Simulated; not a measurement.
## CrN: equation of state with PBE

CrN:

```xyz
2
Lattice="2.5087 0.0000 0.0000 0.0000 2.5087 0.0000 0.0000 0.0000 2.5087" Properties=species:S:1:pos:R:3 pbc="T T T"
Cr    1.2543    1.2543    1.2543
N     0.0000    0.0000    0.0000
```

The cell was built by a generator and needn't be a form met in nature.

```yaml
Program: an electronic-structure code
Task: equation of state
Functional: PBE
Potentials_or_basis: built-in PAW
Cutoff: 420 eV
Density_cutoff: 1680 eV
k_mesh: 11 × 11 × 11
Occupations: fermi-dirac, width 0.05 eV
Spin: collinear spin, ferromagnetic start
Starting_moments: "[3.0, 0.0] μB"
```

```
Equilibrium volume                      : 7.89 Å³/atom
Bulk modulus                            : 313 GPa
Pressure derivative of the bulk modulus : 5.0
```

Energy against volume, from the lowest point:
```
volume (Å³/atom)  energy (meV/atom)
           7.421              30.95
           7.578              13.12
           7.736               3.11
           7.894               0.00
           8.052               3.13
           8.210              11.72
           8.368              25.09
```

All runs of the series together: 38 s on 2 threads of Intel(R) Xeon(R) Processor @ 2.50GHz (Skylake/Cascade Lake), on a shared host.
